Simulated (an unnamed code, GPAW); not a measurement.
## Geometry or basis: what sets the conductance of ethane-1,2-dithiol between two Pd chains

Wanted: T(E) of ethane-1,2-dithiol between two Pd chains at a relaxed geometry in two programs, beside the unrelaxed structure.

Program: GPAW 26.7.0 and the unnamed code. Level of theory: unnamed-code plane waves; relaxation of the junction with the lead ends held; PAW set soft_1, in the first sound run; inputs show where later runs differ. Results are calculated unless marked as measured.

**1. Set-up**

The cell holds 24 atoms: 16 Pd, 2 S, 4 H and 2 C. Its edges and angles: a = 9.336 Å, b = 9.000 Å, c = 44.675 Å, α = 90.0°, β = 90.0°, γ = 90.0°. Regions: left lead, 8 atoms (8 Pd); channel, 8 atoms (2 S, 4 H and 2 C); right lead, 8 atoms (8 Pd). Vacuum lies along a and b. The structure is stacked along c, and the current runs across the ab planes.

**2. Relaxing the atoms**

Transmission follows bond lengths closely, so the atoms between the held lead ends are relaxed first, from a slightly shaken start that lets symmetry break.

The input, input.yaml:

```yaml
crystal:
  lattice:
    - [9.3357364507, 0.0, 0.0]
    - [0.0, 9.0, 0.0]
    - [0.0, 0.0, 44.6753179634]
  atoms:
    - { symbol: Pd, position: [0.5, 0.5, 0.0279796554] }
    - { symbol: Pd, position: [0.5, 0.5, 0.0839389661] }
    - { symbol: Pd, position: [0.5, 0.5, 0.1398982768] }
    - { symbol: Pd, position: [0.5, 0.5, 0.1958575876] }
    - { symbol: Pd, position: [0.5, 0.5, 0.2518168983] }
    - { symbol: Pd, position: [0.5, 0.5, 0.307776209] }
    - { symbol: Pd, position: [0.5043405702, 0.5011436353, 0.3629545582] }
    - { symbol: Pd, position: [0.4993988075, 0.4988684513, 0.4195419432] }
    - { symbol: S, position: [0.3771082634, 0.4042295745, 0.4629817128] }
    - { symbol: H, position: [0.6482504633, 0.5133184379, 0.4873442987] }
    - { symbol: H, position: [0.4101097911, 0.6314616794, 0.4912748724] }
    - { symbol: C, position: [0.4241340257, 0.5127797326, 0.4953913151] }
    - { symbol: C, position: [0.5743697018, 0.4854851142, 0.503736189] }
    - { symbol: H, position: [0.5935651343, 0.3603322512, 0.5106493857] }
    - { symbol: H, position: [0.348999316, 0.4905738734, 0.5127742159] }
    - { symbol: S, position: [0.6180791622, 0.5869410335, 0.537504436] }
    - { symbol: Pd, position: [0.5063107168, 0.5019060802, 0.581186108] }
    - { symbol: Pd, position: [0.497179391, 0.4982279424, 0.6360409031] }
    - { symbol: Pd, position: [0.5, 0.5, 0.692223791] }
    - { symbol: Pd, position: [0.5, 0.5, 0.7481831017] }
    - { symbol: Pd, position: [0.5, 0.5, 0.8041424124] }
    - { symbol: Pd, position: [0.5, 0.5, 0.8601017232] }
    - { symbol: Pd, position: [0.5, 0.5, 0.9160610339] }
    - { symbol: Pd, position: [0.5, 0.5, 0.9720203446] }
kpoints:
  mp_grid: { grid: [1, 1, 2] }
hamiltonian:
  xc: pbe
  pseudopotentials: { kind: paw, paw: { folder: soft_1 } }
scf:
  occupations: { method: fermi_dirac, width: 0.1 }
relax:
  f_tol: 0.03
  max_steps: 80
  constraints: [{ sites: [0, 1, 2, 3, 4, 5, 18, 19, 20, 21, 22, 23] }]
```

Launch:

```
$ dft run input.yaml --threads 4 --pin off --max-ram 8192MiB --backend cpu --events-out ev --progress --plain --runs-dir out
```

Numbers of over 12 decimals in the logs are rounded to 6 here.

What it wrote:

```text
Engine: dft, aarch64-unknown-linux-gnu
Pseudopotentials: kind: paw
Pseudopotential: Pd, paw, valence charge 18, recommended cutoff 420 eV (normal), soft_1/Pd.paw
Pseudopotential: S, paw, valence charge 6, recommended cutoff 420 eV (normal), soft_1/S.paw
Pseudopotential: H, paw, valence charge 1, recommended cutoff 420 eV (normal), soft_1/H.paw
Pseudopotential: C, paw, valence charge 4, recommended cutoff 420 eV (normal), soft_1/C.paw
Functional definition: PBE
  parameter kappa = 0.804
  parameter beta = 0.066725
  exchange = pbe_x(kappa = kappa, mu = beta*pi^2/3)
  correlation = pbe_c(beta = beta)
Crystal: 24 atoms, lattice volume = 3753.693 Å³
Basis set: ecut = 420 eV, 73345 PW (Γ), exchange–correlation on 128×128×600 points (8 copies of the dense FFT grid, shifted against one another)
Bands: 188, of which v1, the nominal top of the filled ones, is band 156 counted from 1 (155 counted from 0)
Symmetry: 1 space group operations
Space group: P1 (ITA 1), of the structure as read, at distance tolerance 1.6e-4 Å
k-points: 2
Non-local potential: Pd, projectors of the file, l = 0: 2, l = 1: 2, l = 2: 2, l = 3: 1
Non-local potential: S, projectors of the file, l = 0: 2, l = 1: 2, l = 2: 1
Non-local potential: H, projectors of the file, l = 0: 2, l = 1: 1
Non-local potential: C, projectors of the file, l = 0: 2, l = 1: 2, l = 2: 1
PAW form: soft (Blöchl's): semilocal exchange-correlation on the pseudo side does not see the compensation charge
PAW one-centre angular grid: Pd, 590 points (default); XC on 64 Gauss nodes
PAW one-centre angular grid: S, 110 points (default); XC on 64 Gauss nodes
PAW one-centre angular grid: H, 110 points (default); XC on 64 Gauss nodes
PAW one-centre angular grid: C, 110 points (default); XC on 64 Gauss nodes
Initial density: superposition of atomic densities (neutral atoms: chi_scale 0, normalization atom)
Initial wavefunctions: pseudopotential atomic-orbital guess
Functional: x = pbe(κ = 0.804, μ = 0.219515), c = pbe(β = 0.066725)
SCF iter   1: F=—  HF=-113920.875593 eV  |F-HF|=—  |Δ(HF+E_count)|=         —  Δρ=4.85e-2  dr2=1.56e2  ethr=3.10e-3  ⟨swp⟩=12.0  Hψ=2049  notcnv=0
preconditioner: auto → LDOS  [metal: Δε(μ)=0.060 eV  Ē_g=3.873 eV  σ=0.100 eV  W_gap=0.15  n_scr=372 (ndim 8)  ℏωp=8.1 eV  f_vac=0.790  D(μ)=33.84/eV (n_scr^D=122)  β→1.0]
SCF iter   2: F=—  HF=-113903.296455 eV  |F-HF|=—  |Δ(HF+E_count)|=    1.76e1  Δρ=3.84e-2  dr2=5.86e1  ethr=3.10e-3  ⟨swp⟩=9.5  Hψ=1398  notcnv=0
SCF iter   3: F=—  HF=-113899.170932 eV  |F-HF|=—  |Δ(HF+E_count)|=    4.13e0  Δρ=1.67e-2  dr2=2.81e1  ethr=3.10e-3  ⟨swp⟩=3.0  Hψ=1000  notcnv=0  defer=24
SCF iter   4: F=—  HF=-113897.436489 eV  |F-HF|=—  |Δ(HF+E_count)|=    1.73e0  Δρ=9.21e-3  dr2=4.82e0  ethr=3.10e-3  ⟨swp⟩=4.0  Hψ=768  notcnv=0  defer=18
SCF iter   5: F=—  HF=-113896.845218 eV  |F-HF|=—  |Δ(HF+E_count)|=   5.91e-1  Δρ=3.97e-3  dr2=4.03e0  ethr=1.54e-3  ⟨swp⟩=2.0  Hψ=649  notcnv=0  defer=22
SCF iter   6: F=—  HF=-113896.822181 eV  |F-HF|=—  |Δ(HF+E_count)|=   2.30e-2  Δρ=2.32e-3  dr2=5.04e-1  ethr=1.29e-3  ⟨swp⟩=1.5  Hψ=437  notcnv=0  defer=20
SCF iter   7: F=—  HF=-113896.813412 eV  |F-HF|=—  |Δ(HF+E_count)|=   8.77e-3  Δρ=1.11e-3  dr2=4.43e-1  ethr=1.61e-4  ⟨swp⟩=1.5  Hψ=357  notcnv=0  defer=20
SCF iter   8: F=—  HF=-113896.807307 eV  |F-HF|=—  |Δ(HF+E_count)|=   6.10e-3  Δρ=6.69e-4  dr2=1.07e-1  ethr=1.42e-4  ⟨swp⟩=1.0  Hψ=356  notcnv=0  defer=20
SCF iter   9: F=—  HF=-113896.804613 eV  |F-HF|=—  |Δ(HF+E_count)|=   2.69e-3  Δρ=2.83e-4  dr2=5.47e-3  ethr=3.43e-5  ⟨swp⟩=1.0  Hψ=356  notcnv=0  defer=20
SCF iter  10: F=—  HF=-113896.805149 eV  |F-HF|=—  |Δ(HF+E_count)|=   5.36e-4  Δρ=1.67e-4  dr2=4.04e-3  ethr=1.75e-6  ⟨swp⟩=2.0  Hψ=424  notcnv=0  defer=20
SCF iter  11: F=—  HF=-113896.805166 eV  |F-HF|=—  |Δ(HF+E_count)|=   1.67e-5  Δρ=1.27e-4  dr2=3.02e-3  ethr=1.29e-6  ⟨swp⟩=1.0  Hψ=356  notcnv=0  defer=20
SCF iter  12: F=—  HF=-113896.805126 eV  |F-HF|=—  |Δ(HF+E_count)|=   4.03e-5  Δρ=7.05e-5  dr2=7.43e-4  ethr=9.69e-7  ⟨swp⟩=1.0  Hψ=434  notcnv=0  defer=20
SCF iter  13: F=—  HF=-113896.805120 eV  |F-HF|=—  |Δ(HF+E_count)|=   5.73e-6  Δρ=2.78e-5  dr2=5.92e-5  ethr=2.38e-7  ⟨swp⟩=2.0  Hψ=455  notcnv=0  defer=20
SCF iter  14: F=-113896.805110 eV  HF=-113896.805116 eV  |F-HF|=6.65e-6  |Δ(HF+E_count)|=   3.68e-6  Δρ=1.10e-5  dr2=8.22e-6  ethr=7.21e-9  ⟨swp⟩=5.0  Hψ=1233  notcnv=0
smearing: bands 155 to 156 share 1.930 electrons (they would hold 2.000 with every lower band full and every higher one empty; bands counted from 0; each is filled to between 0.4567 and 0.5093 of a full level; at each k-point the levels lie within 1.7e-2 eV, against a smearing width of 0.1000 eV). The entropy term TS of this state is 1.7062 eV
SCF 1 converged in 14 iterations: F = -113896.805110 eV  dr2 = 8.22e-6
  greatest PAW one-centre occupation: 1.000 electrons in one spin orbital (limit 2), on the Pd atom at site 17 (counted from 0), in its partial waves of l = 0
relax step   1: F+E_penalty+E_count = -113896.80510965 eV  Δ(F+E_penalty+E_count) = +0.000e0 eV  max|allowed force component| = 3.342e0 eV/Å  Δτ_max = 0.0000 Å  (14 SCF iters, dr2 threshold 2.25e-5 eV, accepted)
Initial density: handed on by an earlier stage of this run
Initial wavefunctions: those handed on with the density
iter 1 solved again at ethr=4.47e-4 eV; its pass at ethr=3.10e-3 eV (dr2=1.39e0 eV) is discarded
SCF iter   1: F=—  HF=-113897.515196 eV  |F-HF|=—  |Δ(HF+E_count)|=         —  Δρ=5.49e-3  dr2=1.31e0  ethr=4.47e-4  ⟨swp⟩=1.0  Hψ=1440  notcnv=0  defer=20
preconditioner: auto → LDOS  [metal: Δε(μ)=0.009 eV  Ē_g=4.749 eV  σ=0.100 eV  W_gap=0.02  n_scr=372 (ndim 8)  ℏωp=8.2 eV  f_vac=0.780  D(μ)=53.34/eV (n_scr^D=278)  β→1.0]
SCF iter   2: F=—  HF=-113897.426181 eV  |F-HF|=—  |Δ(HF+E_count)|=   8.90e-2  Δρ=1.79e-3  dr2=2.15e-1  ethr=4.19e-4  ⟨swp⟩=2.0  Hψ=584  notcnv=0  defer=20
SCF iter   3: F=—  HF=-113897.402118 eV  |F-HF|=—  |Δ(HF+E_count)|=   2.41e-2  Δρ=8.32e-4  dr2=3.57e-2  ethr=6.89e-5  ⟨swp⟩=2.0  Hψ=710  notcnv=0  defer=20
SCF iter   4: F=—  HF=-113897.394787 eV  |F-HF|=—  |Δ(HF+E_count)|=   7.33e-3  Δρ=2.78e-4  dr2=6.07e-3  ethr=1.14e-5  ⟨swp⟩=2.0  Hψ=684  notcnv=0  defer=20
SCF iter   5: F=—  HF=-113897.394442 eV  |F-HF|=—  |Δ(HF+E_count)|=   3.45e-4  Δρ=1.43e-4  dr2=2.28e-3  ethr=1.95e-6  ⟨swp⟩=2.0  Hψ=417  notcnv=0  defer=20
SCF iter   6: F=—  HF=-113897.394414 eV  |F-HF|=—  |Δ(HF+E_count)|=   2.79e-5  Δρ=1.06e-4  dr2=7.36e-4  ethr=7.29e-7  ⟨swp⟩=2.0  Hψ=504  notcnv=0  defer=20
[...]
relax step   6: F+E_penalty+E_count = -113897.78756318 eV  Δ(F+E_penalty+E_count) = -4.336e-2 eV  max|allowed force component| = 2.350e-1 eV/Å  Δτ_max = 0.1732 Å  (9 SCF iters, dr2 threshold 8.45e-6 eV, accepted)
relax step   7: F+E_penalty+E_count = -113897.84584124 eV  Δ(F+E_penalty+E_count) = -5.828e-2 eV  max|allowed force component| = 2.345e-1 eV/Å  Δτ_max = 0.1942 Å  (8 SCF iters, dr2 threshold 2.19e-5 eV, accepted)
relax step   8: F+E_penalty+E_count = -113897.89168454 eV  Δ(F+E_penalty+E_count) = -4.584e-2 eV  max|allowed force component| = 2.158e-1 eV/Å  Δτ_max = 0.1948 Å  (7 SCF iters, dr2 threshold 5.48e-5 eV, accepted)
relax step   9: F+E_penalty+E_count = -113897.93115141 eV  Δ(F+E_penalty+E_count) = -3.947e-2 eV  max|allowed force component| = 1.064e-1 eV/Å  Δτ_max = 0.1995 Å  (8 SCF iters, dr2 threshold 3.94e-5 eV, accepted)
relax step  10: F+E_penalty+E_count = -113897.95153711 eV  Δ(F+E_penalty+E_count) = -2.039e-2 eV  max|allowed force component| = 2.029e-1 eV/Å  Δτ_max = 0.1953 Å  (9 SCF iters, dr2 threshold 2.75e-6 eV, accepted)
relax step  11: F+E_penalty+E_count = -113897.96220849 eV  Δ(F+E_penalty+E_count) = -1.067e-2 eV  max|allowed force component| = 2.544e-1 eV/Å  Δτ_max = 0.1711 Å  (8 SCF iters, dr2 threshold 1.00e-5 eV, accepted)
relax step  12: F+E_penalty+E_count = -113897.97154285 eV  Δ(F+E_penalty+E_count) = -9.334e-3 eV  max|allowed force component| = 1.051e-1 eV/Å  Δτ_max = 0.0419 Å  (6 SCF iters, dr2 threshold 6.47e-5 eV, accepted)
relax step  13: F+E_penalty+E_count = -113897.97540770 eV  Δ(F+E_penalty+E_count) = -3.865e-3 eV  max|allowed force component| = 7.222e-2 eV/Å  Δτ_max = 0.0628 Å  (9 SCF iters, dr2 threshold 1.89e-6 eV, accepted)
relax step  14: F+E_penalty+E_count = -113897.97680524 eV  Δ(F+E_penalty+E_count) = -1.398e-3 eV  max|allowed force component| = 9.431e-3 eV/Å  Δτ_max = 0.0261 Å  (9 SCF iters, accepted)
SCF iter   1: F=—  HF=-113897.982354 eV  |F-HF|=—  |Δ(HF+E_count)|=         —  Δρ=1.04e-3  dr2=2.88e-2  ethr=9.29e-5  ⟨swp⟩=3.5  Hψ=931  notcnv=0  defer=23
preconditioner: auto → LDOS  [metal: Δε(μ)=0.001 eV  Ē_g=4.717 eV  σ=0.100 eV  W_gap=0.00  n_scr=372 (ndim 8)  ℏωp=8.2 eV  f_vac=0.779  D(μ)=54.80/eV (n_scr^D=294)  β→1.0]
SCF iter   2: F=—  HF=-113897.979342 eV  |F-HF|=—  |Δ(HF+E_count)|=   3.01e-3  Δρ=4.79e-4  dr2=1.01e-2  ethr=9.24e-6  ⟨swp⟩=2.5  Hψ=810  notcnv=0  defer=23
SCF iter   3: F=—  HF=-113897.976628 eV  |F-HF|=—  |Δ(HF+E_count)|=   2.71e-3  Δρ=1.36e-4  dr2=1.22e-3  ethr=3.24e-6  ⟨swp⟩=2.0  Hψ=635  notcnv=0  defer=23
SCF iter   4: F=—  HF=-113897.976565 eV  |F-HF|=—  |Δ(HF+E_count)|=   6.30e-5  Δρ=5.45e-5  dr2=1.79e-4  ethr=3.93e-7  ⟨swp⟩=2.0  Hψ=527  notcnv=0  defer=23
SCF iter   5: F=—  HF=-113897.976600 eV  |F-HF|=—  |Δ(HF+E_count)|=   3.49e-5  Δρ=3.86e-5  dr2=7.81e-5  ethr=5.73e-8  ⟨swp⟩=2.0  Hψ=511  notcnv=0  defer=23
SCF iter   6: F=—  HF=-113897.977207 eV  |F-HF|=—  |Δ(HF+E_count)|=   6.08e-4  Δρ=2.07e-5  dr2=3.21e-5  ethr=2.50e-8  ⟨swp⟩=1.5  Hψ=354  notcnv=0  defer=23
SCF iter   7: F=—  HF=-113897.977212 eV  |F-HF|=—  |Δ(HF+E_count)|=   4.80e-6  Δρ=8.68e-6  dr2=4.16e-6  ethr=1.03e-8  ⟨swp⟩=2.0  Hψ=516  notcnv=0  defer=23
SCF iter   8: F=—  HF=-113897.977212 eV  |F-HF|=—  |Δ(HF+E_count)|=   1.57e-7  Δρ=2.78e-6  dr2=5.28e-7  ethr=1.33e-9  ⟨swp⟩=2.0  Hψ=459  notcnv=0  defer=23
SCF iter   9: F=—  HF=-113897.977212 eV  |F-HF|=—  |Δ(HF+E_count)|=   2.10e-7  Δρ=1.40e-6  dr2=1.25e-7  ethr=1.69e-10  ⟨swp⟩=2.0  Hψ=545  notcnv=0  defer=23
SCF iter  10: F=-113897.977212 eV  HF=-113897.977212 eV  |F-HF|=8.24e-9  |Δ(HF+E_count)|=   1.06e-8  Δρ=5.46e-7  dr2=1.37e-8  ethr=3.21e-11  ⟨swp⟩=4.0  Hψ=1181  notcnv=0
SCF 15 converged in 10 iterations: F = -113897.977212 eV  dr2 = 1.37e-8
relax step  15: F+E_penalty+E_count = -113897.97721204 eV  Δ(F+E_penalty+E_count) = -4.068e-4 eV  max|allowed force component| = 7.793e-3 eV/Å  Δτ_max = 0.0339 Å  (10 SCF iters, accepted)
SCF converged after 10 iterations
Free energy (F): -113897.977212 eV
Harris-Foulkes:  -113897.977212 eV  (|F-HF|=8.24e-9)
Internal energy: -113896.245535 eV  (E = F + TS)
E sigma→0 (E₀):  -113897.111374 eV
Entropy (-TS):   -1.731677 eV (-72.153 meV/atom)
Fermi energy:    -3.514060 eV
--- Per-component energies (eV) ---
  E_band       = -8814.843010
  E_kinetic    = 7643.659366
  E_local      = -106604.697279  (includes V_loc(G=0)·N_el)
  E_nonlocal   = 6089.574986
  E_hartree    = 47023.982990
  E_xc         = -2473.403398
  E_vxc        = -3057.050841  (∫ρ·V_xc dr)
  E_paw        = -62434.393017  (= ΣΔE_a)
  E_vpaw       = -6934.293679  (= ΣTr[D̂ρ^β])
  E_aug_tail   = -0.000528  (compensation charges beyond the density's cutoff)
  E_ewald      = -3140.968654
  E_smearing   = -1.731677  (= −TS)
  E_closure    = -0.000000  (closes the sum)
  Σ components = -113897.977212   (vs F -113897.977212, Δ=0.00e0)
--- Forces (eV/Å), atoms counted from 1 ---
  atom   1  Pd    -0.00077255    -0.00014445    -0.00488101
  atom   2  Pd    -0.00210653    -0.00105955     0.00363091
  atom   3  Pd    -0.00233559    -0.00178513     0.01065589
  atom   4  Pd    -0.00632440    -0.00176285    -0.01566154
  atom   5  Pd    -0.01143658    -0.00676934     0.05763734
  atom   6  Pd     0.03294561     0.01482881     0.05425849
  atom   7  Pd     0.00207887     0.00060700     0.00098991
  atom   8  Pd    -0.00074004     0.00041445    -0.00464614
  atom   9  S     -0.00240422     0.00320635     0.00401807
  atom  10  H     -0.00779304     0.00117691    -0.00147770
  atom  11  H      0.00193752    -0.00743579     0.00183947
  atom  12  C     -0.00590303    -0.00037712     0.00367662
  atom  13  C      0.00591139    -0.00051050    -0.00187936
  atom  14  H     -0.00175086     0.00734390    -0.00245777
  atom  15  H      0.00769851    -0.00101816     0.00129029
  atom  16  S      0.00167025    -0.00221258    -0.00415144
  atom  17  Pd     0.00124264    -0.00010456     0.00380568
  atom  18  Pd    -0.00231660    -0.00080248    -0.00085495
  atom  19  Pd    -0.03283358    -0.01479876    -0.05436637
  atom  20  Pd     0.01161925     0.00655091    -0.05759926
  atom  21  Pd     0.00638879     0.00168263     0.01550766
  atom  22  Pd     0.00235006     0.00177704    -0.01057435
  atom  23  Pd     0.00211030     0.00104807    -0.00364139
  atom  24  Pd     0.00076996     0.00014724     0.00487865
  max |Σ_I F_I| component: 6.13e-6 eV/Å
--- Relaxed structure (15 steps of the walk, 15 accepted, 0 SCFs on fresh bases) ---
  F+E_penalty+E_count = -113897.97721204 eV   max|allowed force component| = 7.793e-3 eV/Å
  atoms:
    - { symbol: Pd, position: [0.5, 0.5, 0.0279796554] }
    - { symbol: Pd, position: [0.5, 0.5, 0.0839389661] }
    - { symbol: Pd, position: [0.5, 0.5, 0.1398982768] }
    - { symbol: Pd, position: [0.5, 0.5, 0.195858] }
    - { symbol: Pd, position: [0.5, 0.5, 0.2518168983] }
    - { symbol: Pd, position: [0.5, 0.5, 0.307776209] }
    - { symbol: Pd, position: [0.445004, 0.456263, 0.362432] }
    - { symbol: Pd, position: [0.565613, 0.541553, 0.410616] }
    - { symbol: S, position: [0.561190, 0.427546, 0.454206] }
    - { symbol: H, position: [0.642596, 0.477319, 0.517286] }
    - { symbol: H, position: [0.503175, 0.650573, 0.483268] }
    - { symbol: C, position: [0.474672, 0.532620, 0.484959] }
    - { symbol: C, position: [0.525848, 0.466813, 0.515043] }
    - { symbol: H, position: [0.497324, 0.348868, 0.516738] }
    - { symbol: H, position: [0.357927, 0.522090, 0.482714] }
    - { symbol: S, position: [0.439362, 0.571903, 0.545798] }
    - { symbol: Pd, position: [0.434776, 0.457949, 0.589394] }
    - { symbol: Pd, position: [0.555450, 0.543235, 0.637571] }
    - { symbol: Pd, position: [0.5, 0.5, 0.692223791] }
    - { symbol: Pd, position: [0.5, 0.5, 0.748183] }
    - { symbol: Pd, position: [0.5, 0.5, 0.804142] }
    - { symbol: Pd, position: [0.5, 0.5, 0.8601017232] }
    - { symbol: Pd, position: [0.5, 0.5, 0.916061] }
    - { symbol: Pd, position: [0.5, 0.5, 0.972020] }
```

Wall time 6.7 min (4 threads of Arm Neoverse V1, shared host); peak memory 5.8 GiB; 26 min of CPU time.

Relaxation path:

| step | energy less that of the first step (eV) | largest force component (eV/Å) |
| --- | --- | --- |
| 1 | 0.0000 | 3.3423 |
| 2 | -0.5893 | 1.2920 |
| 3 | -0.7694 | 0.3577 |
| 4 | -0.8704 | 0.2318 |
| 5 | -0.9391 | 0.1460 |
| 6 | -0.9825 | 0.2350 |
| 7 | -1.0407 | 0.2345 |
| 8 | -1.0866 | 0.2158 |
| 9 | -1.1260 | 0.1064 |
| 10 | -1.1464 | 0.2029 |
| 11 | -1.1571 | 0.2544 |
| 12 | -1.1664 | 0.1051 |
| 13 | -1.1703 | 0.0722 |
| 14 | -1.1717 | 0.0094 |
| 15 | -1.1721 | 0.0078 |

The atoms that moved most (Å):

| atom | dx | dy | dz | length |
| --- | --- | --- | --- | --- |
| S9 | 1.719 | 0.210 | -0.392 | 1.775 |
| S16 | -1.668 | -0.135 | 0.371 | 1.714 |
| H10 | -0.053 | -0.324 | 1.338 | 1.377 |
| H15 | 0.083 | 0.284 | -1.343 | 1.375 |
| H11 | 0.869 | 0.172 | -0.358 | 0.955 |
| H14 | -0.898 | -0.103 | 0.272 | 0.944 |
| Pd17 | -0.668 | -0.396 | 0.367 | 0.858 |
| Pd8 | 0.618 | 0.384 | -0.399 | 0.830 |

This step gave:

| Property | Result |
| --- | --- |
| free energy | -113897.9772 eV |
| smearing term TS | 1.732 eV |
| symmetry operations | 1 |

The relaxation lowered the energy of the cell by 1.17 eV.

(Continued in part 2 of 5.)

[Logs are printed without paths, hosts, clocks, repeated set-up lines and the standing remarks that a program may print on its own settings, such as how far it seeks lower states.]

[Hosts, paths, dates, database ids (printed as entryN), source tags and the programs' standing remarks are cut or masked in the printed files.]
